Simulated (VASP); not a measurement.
A run of VASP 6.6.1:

The input INCAR:

```
PREC = Accurate
ENCUT = 520
EDIFF = 1E-6
ISMEAR = 0
SIGMA = 0.05
LREAL = F
LASPH = T
NELM = 150
ALGO = Fast
ISIF = 2
LWAVE = F
LCHARG = T
ISPIN = 2
MAGMOM = -0.47 0
LORBIT = 11
LMAXMIX = 6
LDAU = T
LDAUTYPE = 2
LDAUL = 3 -1
LDAUU = 3 0
LDAUJ = 0 0
LDAUPRINT = 1
LELF = T
LVHAR = T
NBANDS = 20
```

KPOINTS

```
regular mesh
0
Gamma
  6 6 6
```

File POSCAR:

```
CeS
1.0
    0.0000000000      2.8830000200      2.8830000200
    2.8830000200      0.0000000000      2.8830000200
    2.8830000200      2.8830000200      0.0000000000
Ce S
1 1
Direct
    0.5000000000      0.5000000000      0.5000000000
    0.0000000000      0.0000000000      0.0000000000
```

Potentials or basis: VASP PAW LDA potentials, release 64 (Ce, S).

Run with:

```console
$ cat potpaw_LDA.64/Ce/POTCAR potpaw_LDA.64/S/POTCAR > POTCAR
$ mpirun -np 1 vasp_std > vasp.out
```

Hardware: 1 thread of AMD EPYC 9R14 (Zen 4), with other jobs on the host.

**Question.** Estimate the wall time of this run.

**Answer.** Wall time 50 s on 1 thread of AMD EPYC 9R14 (Zen 4), on a shared host, peak memory 0.15 GiB. Counts: scf iterations 31, k points 16.
